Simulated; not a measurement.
# LiHO: properties at the relaxed cell

Computed with an electronic-structure code (DFT PBE+D3(BJ), scalar-relativistic, plane waves, PAW, unless a step's input says otherwise).

## 1. Starting point

The structure is tetragonal, space group P4/nmm (No. 129). The conventional cell has a = 3.510 Å, b = 3.510 Å, c = 4.096 Å, α = 90.00°, β = 90.00°, γ = 90.00°. Li (site symmetry -4m2) is surrounded by 4 O at 1.95 Å. Around H (site symmetry 4mm) lie 1 O at 0.97 Å. O (site symmetry 4mm) is surrounded by 1 H at 0.97 Å.

Structure file:

```
CELL_PARAMETERS angstrom
3.50957 0.00000 0.00000
0.00000 3.50957 0.00000
0.00000 0.00000 4.09636
ATOMIC_POSITIONS crystal
Li 0.00000 0.00000 0.00000
Li 0.50000 0.50000 0.00000
H 0.00000 0.50000 0.44139
H 0.50000 0.00000 0.55861
O 0.00000 0.50000 0.20529
O 0.50000 0.00000 0.79471
```

It is the result of an earlier relaxation at this level (volume 8.41 Å³/atom; gap on the mesh: 4.37 eV).

## 2. The same geometry with r2SCAN

The input, input.yaml:

```yaml
crystal:
  lattice:
    - [3.5095713217, 0.0, 0.0]
    - [0.0, 3.5095713217, 0.0]
    - [0.0, 0.0, 4.0963620445]
  atoms:
    - { symbol: Li, position: [0.0, 0.0, 0.0] }
    - { symbol: Li, position: [0.5, 0.5, 0.0] }
    - { symbol: H, position: [0.0, 0.5, 0.4413948634] }
    - { symbol: H, position: [0.5, 0.0, 0.5586051366] }
    - { symbol: O, position: [0.0, 0.5, 0.2052868038] }
    - { symbol: O, position: [0.5, 0.0, 0.7947131962] }
basis:
  ecutwfc: 500
kpoints:
  mp_grid: { grid: [6, 6, 6] }
  band_path:
    path:
      - [[0.0, 0.0, 0.0], [0.0, 0.5, 0.0], [0.5, 0.5, 0.0], [0.0, 0.0, 0.0], [0.0, 0.0, 0.5], [0.0, 0.5, 0.5], [0.5, 0.5, 0.5], [0.0, 0.0, 0.5]]
      - [[0.0, 0.5, 0.0], [0.0, 0.5, 0.5]]
      - [[0.5, 0.5, 0.0], [0.5, 0.5, 0.5]]
    npoints: 14
hamiltonian:
  xc: r2scan
scf:
  occupations: { method: gaussian, width: 0.02 }
output:
  forces: true
  stress: true
  eigenvalues: true
  populations: true
  dos: { projected: true, de: 0.02, nscf_kmesh: { grid: [9, 9, 9] } }
  bader: true
```

What time and memory should one allow on 1 thread of an x86-64 CPU, shared host?

About 54 s, with a peak of 0.52 GiB.
